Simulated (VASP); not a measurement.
# YSb in VASP: one cell, several levels of theory, part 2 of 2

The system is YSb, a lower-symmetry cell derived from the zincblende prototype, a generated structure that needn't be the ground state.

VASP 6.6.1, plane waves, PAW. The steps go on from the part before.

## 3. r2SCAN

INCAR reads:

```
ENCUT = 520.000000
SIGMA = 0.010000
EDIFF = 1.00e-07
ALGO = Normal
METAGGA = R2SCAN
PREC = Accurate
IBRION = -1
ISIF = 2
ISMEAR = 0
NBANDS = 15
NELM = 120
NSW = 0
LASPH = .TRUE.
LCHARG = .FALSE.
LWAVE = .FALSE.
LREAL = .FALSE.
```

KPOINTS reads:

```
KPOINTS created by Atomic Simulation Environment
0
Gamma
6 6 6
0 0 0
```

KPOINTS_OPT reads:

```
special points
6
Reciprocal
0.0000000000 0.0000000000 0.0000000000 1
-0.5000000000 -0.5000000000 0.0000000000 1
-0.3750000000 -0.3750000000 0.2500000000 1
-0.3750000000 0.0000000000 0.3750000000 1
0.0000000000 0.0000000000 0.5000000000 1
-0.5000000000 -0.2500000000 0.2500000000 1
```

POSCAR reads:

```
Y  Sb
 1.0000000000000000
    -0.1555174763000000    3.4049979012999998    3.4049979012999998
     3.4049979012999998   -0.1555174763000000    3.4049979012999998
     3.4049979012999998    3.4049979012999998   -0.1555174763000000
 Y   Sb
   1   1
Cartesian
 -0.0356399334113707 -0.0356399334113707 -0.0356399334113707
  1.6992595149863705  1.6992595149863705  1.6992595149863707
```

Command:

```
$ mpirun -np 1 vasp_std
```

Standard output, without the iteration lines:

```text
POSCAR found type information on POSCAR Y Sb
 POSCAR found :  2 types and       2 ions
 -----------------------------------------------------------------------------
|                                                                             |
|                                                                             |
|     You enforced a specific xc type in the INCAR file but a different       |
|     I HOPE YOU KNOW WHAT YOU ARE DOING!                                     |
|                                                                             |
 -----------------------------------------------------------------------------

 LDA part: xc-table for (None), standard interpolation
 POSCAR, INCAR and KPOINTS ok, starting setup
 FFT: planning ... GRIDC
 FFT: planning ... GRID_SOFT
 FFT: planning ... GRID
 WAVECAR not read
 entering main loop
 Start KPOINTS_OPT (optional k-point list driver)
k-point batch [1-6\6]
```

OSZICAR:

```text
N       E                     dE             d eps       ncg     rms          rms(c)
DAV:   1     0.164604753481E+02    0.16460E+02   -0.68735E+03   960   0.940E+02
DAV:   2    -0.480203141555E+02   -0.64481E+02   -0.60553E+02  1261   0.191E+02
DAV:   3    -0.520517990880E+02   -0.40315E+01   -0.39322E+01  1563   0.349E+01
DAV:   4    -0.522255585695E+02   -0.17376E+00   -0.17360E+00  1153   0.717E+00
DAV:   5    -0.522285973581E+02   -0.30388E-02   -0.30384E-02  1485   0.876E-01    0.220E+01
DAV:   6    -0.477713934055E+02    0.44572E+01   -0.26009E+00  1366   0.945E+00    0.158E+01
DAV:   7    -0.477534658875E+02    0.17928E-01   -0.18080E+00  1227   0.752E+00    0.476E+00
DAV:   8    -0.476834046943E+02    0.70061E-01   -0.15505E-01  1058   0.258E+00    0.185E+00
DAV:   9    -0.476761202512E+02    0.72844E-02   -0.64160E-02  1247   0.146E+00    0.423E-01
DAV:  10    -0.476760788462E+02    0.41405E-04   -0.22633E-03  1177   0.334E-01    0.925E-02
DAV:  11    -0.476762704011E+02   -0.19155E-03   -0.22980E-04  1170   0.117E-01    0.526E-02
DAV:  12    -0.476763117888E+02   -0.41388E-04   -0.57806E-05  1219   0.620E-02    0.212E-02
DAV:  13    -0.476763135032E+02   -0.17144E-05   -0.45389E-06  1255   0.140E-02    0.111E-02
DAV:  14    -0.476763133755E+02    0.12764E-06   -0.21310E-07  1188   0.272E-03    0.367E-03
DAV:  15    -0.476763131489E+02    0.22660E-06   -0.15704E-07  1009   0.301E-03    0.386E-04
DAV:  16    -0.476763131349E+02    0.14047E-07   -0.21010E-08   599   0.113E-03
   1 F= -.47676313E+02 E0= -.47676313E+02  d E =-.684171E-25
       N       E                     dE             ncg
DAV:   1    -0.958609465138E+02   -0.33748E+04      180
DAV:   2    -0.460066418389E+03   -0.36421E+03      229
DAV:   3    -0.483652785389E+03   -0.23586E+02      285
DAV:   4    -0.484496431485E+03   -0.84365E+00      237
DAV:   5    -0.484528877656E+03   -0.32446E-01      283
DAV:   6    -0.484529249388E+03   -0.37173E-03      230
DAV:   7    -0.484529254125E+03   -0.47369E-05      290
DAV:   8    -0.484529254186E+03   -0.61649E-07      205
```

OUTCAR, selected sections:

```text
k-points           NKPTS =     32   k-points in BZ     NKDIM =     32   number of bands    NBANDS=     15

   NELECT =      16.0000    total number of electrons

   dimension x,y,z NGX =    36 NGY =   36 NGZ =   36
   dimension x,y,z NGXF=    72 NGYF=   72 NGZF=   72

  energy-cutoff  :      520.00
  volume of cell :       84.36
      direct lattice vectors                 reciprocal lattice vectors
    -0.155517476  3.404997901  3.404997901    -0.137147231  0.143710986  0.143710986
     3.404997901 -0.155517476  3.404997901     0.143710986 -0.137147231  0.143710986
     3.404997901  3.404997901 -0.155517476     0.143710986  0.143710986 -0.137147231

 k-points in reciprocal lattice and weights: KPOINTS created by Atomic Simulation Env
   0.00000000  0.00000000  0.00000000       0.005
   0.16666667 -0.00000000 -0.00000000       0.028
   0.33333333  0.00000000  0.00000000       0.028
   0.50000000  0.00000000  0.00000000       0.014
   0.16666667  0.16666667 -0.00000000       0.028
   0.33333333  0.16666667  0.00000000       0.056
   0.50000000  0.16666667  0.00000000       0.056
  -0.33333333  0.16666667 -0.00000000       0.056
[... 24 more k-points ...]

 E-fermi :   1.6125

 k-point     1 :       0.0000    0.0000    0.0000
  band No.  band energies     occupation
      1     -42.4007      2.00000
      2     -21.6980      2.00000
      3     -21.6897      2.00000
      4     -21.6897      2.00000
      5      -6.6827      2.00000
      6       0.8571      2.00000
      7       0.8571      2.00000
      8       1.1833      2.00000
      9       4.5952      0.00000
     10       4.5952      0.00000
     11       4.7422      0.00000
     12       7.6745      0.00000
     13       8.1277      0.00000
     14       8.1277      0.00000
     15       8.6604      0.00000

 k-point     2 :       0.1667   -0.0000   -0.0000
  band No.  band energies     occupation
      1     -42.4004      2.00000
      2     -21.7021      2.00000
      3     -21.6949      2.00000
      4     -21.6907      2.00000
      5      -6.5566      2.00000
      6       0.4959      2.00000
      7       0.9486      2.00000
      8       1.2018      2.00000
      9       4.4708      0.00000
     10       4.5420      0.00000
     11       5.4568      0.00000
     12       6.7471      0.00000
     13       7.6160      0.00000
     14       7.8024      0.00000
     15       8.6455      0.00000

 k-point     3 :       0.3333    0.0000    0.0000
  band No.  band energies     occupation
      1     -42.3998      2.00000
      2     -21.7166      2.00000
      3     -21.6990      2.00000
      4     -21.6926      2.00000
      5      -6.2866      2.00000
      6      -0.0599      2.00000
      7       1.1268      2.00000
      8       1.2683      2.00000
      9       4.4416      0.00000
     10       4.6650      0.00000
     11       5.1818      0.00000
     12       6.5020      0.00000
     13       6.5533      0.00000
     14       7.1170      0.00000
     15       8.9662      0.00000

 k-point     4 :       0.5000    0.0000    0.0000
  band No.  band energies     occupation
      1     -42.3995      2.00000
      2     -21.7245      2.00000
      3     -21.7004      2.00000
      4     -21.6936      2.00000
      5      -6.1411      2.00000
      6      -0.2828      2.00000
      7       1.2099      2.00000
      8       1.2907      2.00000
      9       4.5140      0.00000
     10       4.6268      0.00000
     11       5.0635      0.00000
     12       5.8884      0.00000
     13       6.2993      0.00000
     14       6.7567      0.00000
     15      10.1427      0.00000

 k-point     5 :       0.1667    0.1667   -0.0000
  band No.  band energies     occupation
      1     -42.4003      2.00000
      2     -21.7047      2.00000
      3     -21.6943      2.00000
      4     -21.6928      2.00000
      5      -6.5093      2.00000
      6       0.4546      2.00000
      7       0.9407      2.00000
      8       1.1740      2.00000
      9       4.1356      0.00000
     10       4.7401      0.00000
     11       5.7658      0.00000
     12       6.9289      0.00000
     13       7.0969      0.00000
     14       7.6313      0.00000
     15       8.4828      0.00000

 k-point     6 :       0.3333    0.1667    0.0000
  band No.  band energies     occupation
      1     -42.3998      2.00000
      2     -21.7153      2.00000
      3     -21.6991      2.00000
      4     -21.6949      2.00000
      5      -6.2827      2.00000
      6       0.0439      2.00000
      7       1.0221      2.00000
      8       1.2769      2.00000
      9       3.9240      0.00000
     10       4.8719      0.00000
     11       5.4436      0.00000
     12       6.3966      0.00000
     13       6.8761      0.00000
     14       7.1862      0.00000
     15       8.7877      0.00000

 k-point     7 :       0.5000    0.1667    0.0000
  band No.  band energies     occupation
      1     -42.3994      2.00000
      2     -21.7235      2.00000
      3     -21.7024      2.00000
      4     -21.6967      2.00000
      5      -6.0933      2.00000
      6      -0.1375      2.00000
      7       0.9545      2.00000
      8       1.3460      2.00000
      9       4.0027      0.00000
     10       4.5758      0.00000
     11       5.0441      0.00000
     12       6.0302      0.00000
     13       6.3508      0.00000
     14       7.3992      0.00000
     15       9.7624      0.00000

 k-point     8 :      -0.3333    0.1667   -0.0000
  band No.  band energies     occupation
      1     -42.3995      2.00000
      2     -21.7191      2.00000
      3     -21.7035      2.00000
      4     -21.6960      2.00000
      5      -6.1484      2.00000
      6      -0.0274      2.00000
      7       0.8881      2.00000
      8       1.3265      2.00000
      9       4.2783      0.00000
     10       4.4614      0.00000
     11       4.8775      0.00000
     12       6.0005      0.00000
     13       6.8621      0.00000
     14       7.4800      0.00000
     15       9.2130      0.00000

[... the tables of k-points 9 to 32 left out ...]

  Total       -0.3002139     -0.3002139     -0.3002139      0.1607112      0.1607112      0.1607112
  in kB       -5.7016649     -5.7016649     -5.7016649      3.0522277      3.0522277      3.0522277
  external PRESSURE =      -5.7016649 kB  Pullay stress =       0.0000000 kB

 POSITION                                       TOTAL-FORCE (eV/Angst)
 -----------------------------------------------------------------------------------
      6.61884      6.61884      6.61884        -0.000856     -0.000856     -0.000856
      1.69926      1.69926      1.69926         0.000856      0.000856      0.000856
 -----------------------------------------------------------------------------------
    total drift:                               -0.000624     -0.000624     -0.000624

  FREE ENERGIE OF THE ION-ELECTRON SYSTEM (eV)
  ---------------------------------------------------
  free  energy   TOTEN  =       -47.6763131349 eV

  energy  without entropy=      -47.6763131349  energy(sigma->0) =      -47.67631313
```

Hardware: 1 MPI rank of Intel Xeon 6975P-C, shared host.

The levels at the points of KPOINTS_OPT are read from vasprun.xml.

Near the gap, in eV above the top of the last filled band v; c is the band after it:

| point | v−1 | v | c | c+1 |
| --- | --- | --- | --- | --- |
| Γ | -0.69 | -0.36 | 3.05 | 3.05 |
| X | -0.24 | 0.00 | 1.64 | 2.98 |
| U | -0.72 | -0.28 | 1.85 | 3.17 |
| K | -0.83 | -0.06 | 1.80 | 3.02 |
| L | -0.33 | -0.25 | 2.97 | 3.08 |
| W | -1.15 | -0.19 | 1.73 | 2.89 |

Gap with r2SCAN: 1.64 eV, direct (X). The pressure is -0.57 GPa; the forces vanish within 0.01 eV/Å.

## 4. Results

This closing draws on all 2 parts.

| level | gap (eV) | pressure (GPa) | unnamed code: gap (eV) | unnamed code: pressure (GPa) |
| --- | --- | --- | --- | --- |
| PBE | 1.36 | -0.32 | 1.37 | -0.37 |
| r2SCAN | 1.64 | -0.57 | 1.66 | -0.63 |

**Reading.** The gap runs from 1.36 eV (PBE) to 1.64 eV (r2SCAN). Spin-orbit coupling is left out, though the cell holds Sb (Z = 51); in an element this heavy it can shift bands and gaps by tenths of an eV. The two programs agree on the gap within 0.02 eV, far less than the spread between functionals. The two codes have different PAW datasets and cutoffs. VASP's cell holds 16 valence electrons and the unnamed code's 26.

Wall-clock times with 2 atoms in the input: PBE single point, 21 s; r2SCAN single point, 68 s. They ran on one MPI rank of Intel Xeon 6975P-C. Each time covers all that its run computed. The machines were shared with other jobs, which can slow a run.
